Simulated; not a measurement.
**ZrSiS (P4/nmm): phonon calculation by linear response in Python**

What are the phonon frequencies of ZrSiS (P4/nmm)? Wanted for ZrSiS (P4/nmm): a phonon calculation by linear response.

Computed with the Python package of the program. Level of theory: DFT LDA, plane waves, PAW.

## 1. Starting point

It takes space group P4/nmm (No. 129, tetragonal). Conventional cell: a = 3.544 Å, b = 3.544 Å, c = 8.055 Å, α = 90.00°, β = 90.00°, γ = 90.00°. Zr (site symmetry 4mm) has 5 S at 2.65 to 2.82 Å and 4 Si at 2.82 Å as nearest neighbours. Around Si (site symmetry -4m2) lie 4 Si at 2.51 Å and 4 Zr at 2.82 Å. Around S (site symmetry 4mm) lie 5 Zr at 2.65 to 2.82 Å.

The script holds or builds the structure itself.

## 2. The script

Contents of dfpt_zrsis.py:

```python
# -*- coding: utf-8 -*-
"""DFPT phonons of ZrSiS."""

from pathlib import Path

import dft
import numpy as np
from pymatgen.core import Lattice, Structure
from pymatgen.io.ase import AseAtomsAdaptor


def main():
    pmg_structure = Structure(
        Lattice([[3.544, 0.0, 0.0], [0.0, 3.544, 0.0], [0.0, 0.0, 8.055]]),
        ["Zr", "Zr", "Si", "Si", "S", "S"],
        [
            [0.0, 0.5, 0.2725],
            [0.5, 0.0, 0.7275],
            [0.0, 0.0, 0.0],
            [0.5, 0.5, 0.0],
            [0.0, 0.5, 0.622],
            [0.5, 0.0, 0.378],
        ],
    )
    zrsis = dft.Crystal.from_ase(AseAtomsAdaptor.get_atoms(pmg_structure))

    calculation = (
        zrsis.calculation()
        .scf(max_iterations=80, lower_state_search="off")
        .basis(14 * dft.Ha)
        .functional("lda")
        .mixing("msr1")
        .occupations(dft.OccupationsMethod.FERMI_DIRAC)
        .eigensolver("davidson", full_accuracy=True)
        .kpoints(10, 10, 6)
        .phonons("dfpt", points=[(0, 0, 0), (0, 0, 0.5), (0.5, 0.5, 0.5)])
    )
    res = calculation.run(threads=1, backend="cpu", runs_dir="runs")
    ph = res.phonons

    for q in ph.qpoints:
        thz = np.asarray(q.omega_inv_cm) / 33.35641
        print("q = ({:.2f}, {:.2f}, {:.2f})".format(*q.q_frac), np.round(thz, 2) + 0.0, "THz")


if __name__ == "__main__":
    main()
```

## 3. Launch

Command:

```
python dfpt_zrsis.py
```

Standard output:

```text
DeckWarning: basis.ecutwfc = 380.959407443832 eV is below the records' recommended 420 eV, and the density's cutoff is lower with it unless basis.ecutrho_ratio is high enough to keep the records' density cutoff: compare with a run at a higher cutoff
q = (0.00, 0.00, 0.00) [ 0.    0.    0.    3.88  3.88  5.62  5.62  5.79  8.06  8.26  8.26  8.55
  8.65  9.24  9.24  9.72 10.06 10.06] THz
q = (0.00, 0.00, 0.50) [ 2.15  2.15  2.85  2.85  3.28  4.39  5.92  5.92  8.02  8.02  8.24  8.4
  8.65  9.41  9.41  9.83 10.05 10.05] THz
q = (0.50, 0.50, 0.50) [ 5.09  5.09  5.12  5.12  5.53  5.53  5.97  5.97  7.73  7.73  8.54  8.54
  8.79  8.79  9.93  9.93 11.54 11.54] THz
```

(Warnings from the package without file and line.)

Wall time 6.4 min (1 thread of Intel Xeon Platinum 8488C (Sapphire Rapids), shared host); peak memory 1.3 GiB.

## 4. The run's own record

From the engine's report, whether the script printed it or not:

| item | value |
| --- | --- |
| SCF cycles in all | 9 |
| k-points solved | 84 |
| plane waves | 1673 |
| bands | 28 |
| valence electrons | 44 |
| free energy (eV) | -11119.43928 |
| Fermi level (eV) | 12.648 |
| lowest empty less highest filled level on the mesh, by band count (eV) | -0.211 |

## 5. The modes

Frequencies in cm⁻¹ (negative: imaginary):

| q | frequencies |
| --- | --- |
| 0.000 0.000 0.000 | 0 0 0 129 129 187 187 193 269 276 276 285 289 308 308 324 336 336 |
| 0.000 0.000 0.500 | 72 72 95 95 109 146 198 198 267 267 275 280 289 314 314 328 335 335 |
| 0.500 0.500 0.500 | 170 170 171 171 184 184 199 199 258 258 285 285 293 293 331 331 385 385 |

## 6. Summary of results

| quantity | value |
| --- | --- |
| free energy | -11119.4393 eV (-1853.2399 eV/atom) |
| gap on the mesh | none |
| highest frequency | 385 cm⁻¹ |
| imaginary modes at these points | none |

**Reading.** All modes computed here are real. The highest lies at 385 cm⁻¹ (11.5 THz). Filled and empty levels meet on the mesh: no gap at this level. The cutoff lies under the one recommended for these potentials. No spin polarisation was allowed. The cell isn't relaxed first, so the values belong to this volume. The structure is taken as given; imaginary modes can come from an unrelaxed or unstable start. Phonons of metals also depend on mesh and smearing.
